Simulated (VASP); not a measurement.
Write the native input for VASP 6.6.1 that does the following.

```yaml
Task: single point
Functional: PBEsol
Potentials_or_basis: VASP PAW PBE potentials, release 64 (Br, Lu, O, Bi_d)
Cutoff: 520 eV
k_mesh: 7 × 7 × 3
Occupations: gaussian, width 0.0461 eV
Spin: no spin polarisation
Dipole_correction: no
Further_INCAR_settings: ALGO = Fast; EDIFF = 1e-06; NBANDS = 53
```

The structure of LuBi2BrO4 lies in POSCAR:

```
LuBi2BrO4
1.0
    3.9105260000      0.0000000000      0.0000000000
    0.0000000000      3.9105260000      0.0000000000
    0.0000000000      0.0000000000      9.0582810000
Br Lu O Bi
1 1 4 2
Direct
    0.0000000000      0.0000000000      0.5000000000
    0.0000000000      0.0000000000      0.0000000000
    0.5000000000      0.0000000000      0.8480000000
    0.0000000000      0.5000000000      0.8480000000
    0.5000000000      0.0000000000      0.1520000000
    0.0000000000      0.5000000000      0.1520000000
    0.5000000000      0.5000000000      0.7193000000
    0.5000000000      0.5000000000      0.2807000000
```

The cell was built by a generator and needn't be a form met in nature.

One way to write it, as run:

INCAR

```
SYSTEM = LuBi2BrO4
  ALGO = Fast
  EDIFF = 1E-6
  ENCUT = 520
  GGA = PS
  ISIF = 2
  ISMEAR = 0
  LASPH = .TRUE.
  LCHARG = .TRUE.
  LELF = .TRUE.
  LREAL = .FALSE.
  LVHAR = .TRUE.
  LWAVE = .FALSE.
  NBANDS = 53
  NELM = 100
  PREC = Accurate
  SIGMA = 0.0461
```

KPOINTS

```
k-points
0
G
  7 7 3
  0 0 0
```

Potentials or basis: VASP PAW PBE potentials, release 64 (Br, Lu, O, Bi_d).

The run is started by

```bash
$ cat potpaw_PBE.64/Br/POTCAR potpaw_PBE.64/Lu/POTCAR potpaw_PBE.64/O/POTCAR potpaw_PBE.64/Bi_d/POTCAR > POTCAR
$ mpirun -np 1 vasp_std > vasp.out
```

It gave:

* Pressure: -6.4 GPa
* Largest force: 1.280 eV/Å
* Band gap on the k mesh: 1.01 eV, indirect (least direct gap 1.33 eV)

Caveat: the PAW data sets were made with another functional, which shifts forces and pressure a little; spin-orbit coupling is left out, which as a rule narrows the gap of such compounds by several tenths of an eV; an odd mesh through Γ misses points on the zone boundary, where band edges often lie.

Wall time 11 min on 1 thread of AMD EPYC 9R45 96-Core Processor (Zen 5), with other jobs on the host, peak memory 0.31 GiB.
